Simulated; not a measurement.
The calculation used DFT PBE, scalar-relativistic, plane waves, PAW. Plane waves to 420 eV, a 16×16×16 mesh through Γ for the 6-atom cell and 0.10 eV Gaussian smearing; no spin polarisation.

Formation energies are uncorrected and refer to the elements' standard structures at the same level (N₂ as a molecule).

Q: Propose a candidate for a tetragonal metal made of Al, N and Ti, with a formation energy near −1.22 eV/atom and about 11 Å³ per atom, in a cell of 6 atoms. Its symmetry should be I-4m2 (No. 119).

A: TiAl₂N₃, space group I-4m2 (No. 119). Ti has 4 N at 1.98 Å; Al has 4 N at 1.92 Å; around N on a site of symmetry 2mm lie 2 Al at 1.92 Å and 2 Ti at 1.98 Å; N on a site of symmetry -4m2 has 4 Al at 1.92 Å.

```
Ti Al N
1.0
    -1.58525    1.58525    6.71407
     1.58525   -1.58525    6.71407
     1.58525    1.58525   -6.71407
Ti Al N
1 2 3
Direct
  0.50000 0.50000 0.00000
  0.83122 0.83122 0.00000
  0.16878 0.16878 0.00000
  0.41205 0.91205 0.50000
  0.08795 0.58795 0.50000
  0.75000 0.25000 0.50000
```

| Quantity | Value |
| --- | --- |
| Volume per atom | 11.25 Å³ |
| Density | 3.54 g/cm³ |
| Energy over the elements | −1.22 eV/atom |
| Gap on the 16×16×16 mesh of the 6-atom cell | 0 eV (a metal) |

The cell was found from a structure generator's guess, not taken from experiment. Other answers may fit too; this one was computed.

A later test with randomly moved atoms came back to the same energy, though modes that don't fit the test's cell weren't probed.

Wall times with 6 atoms in the input, where recorded: PBE single point, 11 s; PBE cell relaxation (2 runs), 52 to 61 s each. They ran on 4 threads of Intel Xeon Platinum 8259CL (Skylake/Cascade Lake). Launch command: `dft run input.yaml --threads 4 --pin off --max-ram 8192MiB --backend cpu --events-out ev --progress --plain --runs-dir out`. The times give a sense of scale, and aren't a controlled comparison. The hosts were shared, and the program was a development build.
